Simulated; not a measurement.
The calculation used DFT PBE, scalar-relativistic, plane waves, PAW. All cells share a 420 eV cutoff and Γ-centred k meshes spaced at most about 0.3 Å⁻¹ (about 0.25 or finer for metals, 2π included). No spin polarisation.

Each guess is relaxed in cell and atoms at zero pressure, on a coarse mesh first where it starts far from rest and then on a converged one. The steps can't lower the symmetry of the start, but it can rise. Energies are static (0 K, no zero-point motion).

Two unrelaxed guesses for ScIn₃As₂:

A.

Space group P6/mmm (No. 191). a = 6.058 Å, b = 6.058 Å, c = 4.743 Å, α = 90.00°, β = 90.00°, γ = 120.00°
| atom | site | symmetry | x | y | z |
| --- | --- | --- | --- | --- | --- |
| Sc | 1b | 6/mmm | 0.0000 | 0.0000 | 0.5000 |
| In | 3f | mmm | 0.5000 | 0.0000 | 0.0000 |
| As | 2d | -6m2 | 0.3333 | 0.6667 | 0.5000 |

B.

Space group Cmmm (No. 65). a = 5.305 Å, b = 11.777 Å, c = 4.146 Å, α = 90.00°, β = 90.00°, γ = 90.00°
```tsv
atom	site	symmetry	x	y	z
Sc	2a	mmm	0.0000	0.0000	0.0000
In	4j	m2m	0.5000	0.3522	0.5000
In	2b	mmm	0.5000	0.0000	0.0000
As	4j	m2m	0.0000	0.3437	0.5000
```

Question: Where do they end, and which end is lower?

Answer: A ends lower, by 10 meV/atom. A: P6/mmm at 25.1 Å³/atom → P6/mmm at 24.8 Å³/atom; B: Cmmm at 21.6 Å³/atom → Cmmm at 27.4 Å³/atom. Counting As atoms around In and Sc (those within 1.25 times the shortest such distance or 1.15 times the sum of covalent radii; a plus sign parts nearer from farther groups; the shortest distance is added where it is long for a bond; a slash parts the counts of unlike sites), the end of A has Sc 6, In 4 and the end of B has Sc 8 from 4.1 Å, In 1+2/4. End of A. Conventional cell: a = 5.764 Å, c = 5.179 Å. Sc has 6 As at 3.33 Å; In has 4 In at 2.88 Å and 4 As at 3.08 Å; As is surrounded by 6 In at 3.08 Å, 3 As at 3.33 Å and 3 Sc at 3.33 Å. End of B. Conventional cell: a = 6.000 Å, b = 14.021 Å, c = 3.903 Å. Around Sc lie 6 In at 3.00–3.08 Å; In on a site of symmetry m2m is surrounded by 1 As at 2.72 Å, 2 As at 3.04 Å and 2 Sc at 3.08 Å; As is surrounded by 3 In at 2.72–2.73 Å and 2 In at 3.04 Å; 1 more site not described.

Ends held by symmetry can be saddle points. Neither end is the lowest form computed: that has space group P6mm (No. 183) and lies 15 meV/atom below the better end. Even the lowest of the cells shown lies +0.14 eV/atom against the elements. For metals, differences of a few meV/atom aren't resolved. Some structure types and database cells were kept out of the candidates from the start, so a known form may be missing.
